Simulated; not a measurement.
Crystal: HgO, rock salt type, 2 atoms in the cell.

Computed with r²SCAN, all-electron LAPW, scalar-relativistic with a first-order correction to Dirac's equation for the inner shells Hg 4p, Hg 4d and those below them, point nucleus (development build).

k-mesh 12×12×12 Γ-centred; Fermi–Dirac smearing of 0.1 eV; no spin polarisation; no spin–orbit coupling.

The fit to the energies gives V₀ = 14.328 Å³/atom (a₀ = 4.858 Å), B₀ = 134 GPa, B₀′ = 5.04.

Problem. What pressure does the program print at V = 14.604 Å³/atom, and how far above the lowest computed point (V = 14.157 Å³/atom) does the energy lie?

Solution. -2.45 GPa and 1.27 meV/atom. All points:

```tsv
V (Å³/atom)	a (Å)	E − E(min) (meV/atom)	P (GPa)
13.710	4.7868	11.34	6.62
14.157	4.8382	0.00	1.66
14.604	4.8887	1.27	-2.45
15.051	4.9380	12.99	-5.85
15.498	4.9865	33.36	-8.66
```

This cubic structure is a model: it isn't the usual form of the substance at ambient conditions, and such phases are metastable or hypothetical.
